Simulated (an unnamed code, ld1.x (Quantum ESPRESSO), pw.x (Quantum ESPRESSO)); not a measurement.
Mo: does the PAW potential hold in the solid?

Mo (Z = 42), PAW, made with ld1.x (Quantum ESPRESSO) 7.5 (PBE, scalar-relativistic). Core [Ar] 3d10 4s2, reference 4p6 4d5 5s0.5 5p0 (charge +0.5). Waves: 5s (bound): rcut 2.70, rcutus 3.30 bohr; 5s channel at 0.2 Ry: rcut 2.70, rcutus 3.30 bohr; 4p (bound): rcut 1.65, rcutus 2.20 bohr; 5p (bound, empty): rcut 1.65, rcutus 2.20 bohr; 4d (bound): rcut 1.75, rcutus 1.95 bohr; 4d channel at -0.1 Ry: rcut 1.75, rcutus 1.95 bohr. Local part: all-electron potential smoothed inside 2.95 bohr (lloc = -1). Core correction: Bessel-smoothed model core inside 1.40 bohr. Augmentation charge: PSQ, inside the norm-conserving radii.

Atomic tests: cutoffs needed: 30 Ry and 45 Ry (the cutoffs (Ry, on a coarse ladder) from which the occupation-weighted sum of valence levels, in a spherical-Bessel basis at the reference potential, stays within 10 and 1 mRy of its value at 400 Ry); ghost test: no extra level below or beside the all-electron valence levels (s, p, d, f tested) (spherical-Bessel basis up to 400 Ry, 20 bohr box); configuration tests: test run stopped at test 6 of 7 (negative rho), 1 before it not solved.

Crystal test: fcc Mo in pw.x 7.5, no spin, 14³ k-points, Fermi–Dirac smearing 0.01 Ry, cutoffs 55/440 Ry. The reference is all-electron LAPW (unnamed code) with the same functional, mesh and smearing; V0 and B0 come from Birch–Murnaghan fits to the pressures at five volumes. Errors are pseudo minus all-electron; Δ is the rms difference of the E(V) curves that follow from these fits, minima aligned, over ±6 % about the mean V0. Mesh and smearing are coarse, so the numbers serve the comparison and aren't converged zero-temperature values; the lattice is a test structure that the element need not adopt.

All-electron: a0 = 4.005 Å (V0 = 16.06 Å³/atom), B0 = 235.3 GPa.

**Question.** How far does the potential miss the all-electron equation of state?

**Answer.** mean pressure error (GPa): +4.82; a0 (Å): 4.029; a0 error (%): +0.61; B0 error (%): +4.3; Δ (meV/atom): 15.8. The largest radius (3.30 bohr) exceeds half the bond length (2.67 bohr), so the spheres overlap, which is one possible source of error among others. This is a poor potential for the solid. Atomic configuration tests: test run stopped at test 6 of 7 (negative rho), 1 before it not solved.

| V (Å³/atom) | P all-electron (GPa) | P pseudo (GPa) |
| --- | --- | --- |
| 15.226 | 13.93 | 20.42 |
| 15.626 | 6.76 | 12.28 |
| 16.027 | 0.44 | 5.13 |
| 16.428 | -5.13 | -1.14 |
| 16.828 | -10.04 | -6.63 |

**Question.** At the middle volume, how do free energy and pressure move when the wave cutoff is lowered (ecutrho held at 440 Ry)?

**Answer.**

```csv
cutoff (Ry),shift of F (meV/atom),shift of P (GPa)
25,+294.0,-19.95
33,+34.0,+0.09
44,+5.6,-0.41
```

The run at the middle volume (104 k-points, 15 iterations) took about 21 s on one core of a shared host (Neoverse-V2, 192 threads, 742 GiB, load 31).
